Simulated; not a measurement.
This run works on a generated trial structure, not on a known crystal.

Input and command of a plane-wave DFT calculation:

```yaml
crystal:
  lattice:
    - [3.30764801, -3.67648078, 0.0]
    - [3.30764801, 3.67648078, 0.0]
    - [-1.88926589, 0.0, 3.33583579]
  atoms:
    - { symbol: Mg, position: [0.68481976, 0.31518024, 0.0] }
    - { symbol: Mg, position: [0.31518024, 0.68481976, 0.0] }
    - { symbol: F, position: [0.0, 0.0, 0.0] }
    - { symbol: F, position: [0.0, 0.5, 0.0] }
    - { symbol: F, position: [0.5, 0.0, 0.0] }
    - { symbol: F, position: [0.5, 0.5, 0.5] }
basis:
  ecutwfc: 420
kpoints:
  mp_grid: { grid: [3, 3, 4] }
hamiltonian:
  xc: pbe
scf:
  occupations: { method: gaussian, width: 0.15 }
  lower_state_search: "off"
output:
  forces: true
  stress: true
  eigenvalues: true
relax:
  adjacent_minimum: "off"
  f_tol: 0.08
  max_steps: 16
  cell: { stress_tol: 0.8 }
```

```bash
dft run input.yaml --threads 1 --pin off --max-ram 2560MiB --backend cpu --events-out ev --progress --plain --runs-dir out
```

Processor: Intel(R) Xeon(R) Processor @ 2.50GHz (Skylake/Cascade Lake), 1 thread, on a host shared with other jobs.

Estimate time, memory and problem size.

About 85 s, peak memory 0.36 GiB. It solves 30 bands at 14 k points (after reduction by symmetry) with about 1283 plane waves (on the last cell), in 102 SCF iterations over 17 ionic steps, the closing evaluation included.
